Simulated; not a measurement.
**Co, diamond: geometry optimisation**

These are results of DFT, LDA (PW92), plane waves (420 eV) with PAW, scalar-relativistic, not measurements. (PAW data from PBE, frozen cores regenerated.)

k-point mesh 11×11×11, Fermi-Dirac smearing 0.05 eV, starting moments 1.70 ×2 μB. Cell and atoms relax.

Starting structure:

```
Co
1.0
     0.00000    2.46343    2.46343
     2.46343    0.00000    2.46343
     2.46343    2.46343    0.00000
Co
2
Direct
  0.12500 0.12500 0.12500
  0.87500 0.87500 0.87500
```

Question: The pressure at the start is -11.0 GPa. By how much does the volume change?

Answer: From 14.95 to 13.74 Å³ per atom, -8.1 %. The final cell has a = 4.790 Å.

Question: How much energy does the relaxation gain?

Answer: 45.7 meV per atom.

Question: Which magnetic state does it end in?

Answer: non-magnetic.

Time and hardware: the run behind this (2 atoms in its input) needed 19 s (wall time) on 2 threads (processor not recorded). The program was a development build.
